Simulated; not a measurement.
## SnGe3Se4: which arrangement of Sn and Ge?

All numbers below come from DFT PBE, scalar-relativistic, plane waves, PAW. All cells share a 420 eV cutoff and Γ-centred k meshes spaced at most about 0.3 Å⁻¹ (about 0.25 or finer for metals, 2π included). No spin polarisation.

These are static total energies at zero pressure. Each row is a relaxed arrangement of Sn and Ge on shared sites of the rock salt type. The column n gives the unlike atoms among the 12 nearest shared sites, averaged over those sites; energies count from the lowest row.

```tsv
row	space group	source	atoms	n (of 12)	V (Å³/atom)	gap on mesh (eV)	ΔE (meV/atom)
1	R-3m (No. 166)	invented	8	3.00	23.93	0.06	0.0
2	P4/mmm (No. 123)	invented	8	4.00	24.09	0	14.2
3	Pmmm (No. 47)	invented	8	5.00	24.03	0	?
4	Pm-3m (No. 221)	invented	8	6.00	24.08	0	20.8
5	I4/mmm (No. 139)	invented	8	6.00	24.06	0	14.8
```

The cell of row 3:

```xyz
8
Lattice="4.0728 0.0000 0.0000 0.0000 5.7775 0.0000 0.0000 0.0000 8.1713" Properties=species:S:1:pos:R:3 pbc="T T T"
Sn    2.0364    2.8888    0.0000
Ge    0.0000    0.0000    6.0941
Ge    0.0000    0.0000    2.0771
Ge    2.0364    2.8888    4.0856
Se    0.0000    2.8888    6.0190
Se    2.0364    0.0000    0.0000
Se    0.0000    2.8888    2.1523
Se    2.0364    0.0000    4.0856
```

Problem. Fit ΔE against n, as a model with nearest pairs alone would have it, and estimate the missing value.

Solution. Over the 4 rows the mean n is 4.7500 and the mean energy is 12.45 meV/atom. The sums of products of deviations are S_xx = 6.75 and S_xy = 33.85, so the slope is 33.85/6.75 = 5.015 (r = 0.85, rms misfit 4.0 meV/atom). At 5.00 the line gives 12.45 + (5.015) × (5.00 − 4.7500) = 13.7 meV/atom. The computed value is 9.9 meV/atom, so the line is off by +3.8 meV/atom, no more than the largest miss among the fitted rows (5.5 meV/atom). Series like this were kept mostly where the rows, the open one included, follow a line; many others don't. The slope is positive: unlike neighbours cost energy, so like atoms tend to gather.

The zero gap of P4/mmm, Pmmm, Pm-3m, I4/mmm may come from the functional, which often closes small gaps, or the cell may be a true semimetal. Only small cells were tried; in real samples the shared sites are often disordered. Some structure types and database cells were kept out of the candidates from the start, so a known form may be missing.

Timing: 5 of the runs behind this (PBE cell relaxation; inputs of 8 atoms) took 31 s to 5.1 min of wall time each (median 3.4 min), on one thread of Intel Xeon 6975P-C (Granite Rapids). Launch command: `dft run input.yaml --threads 1 --pin off --max-ram 2560MiB --backend cpu --events-out ev --progress --plain --runs-dir out`. The hosts were shared with other jobs. The program was a development build.
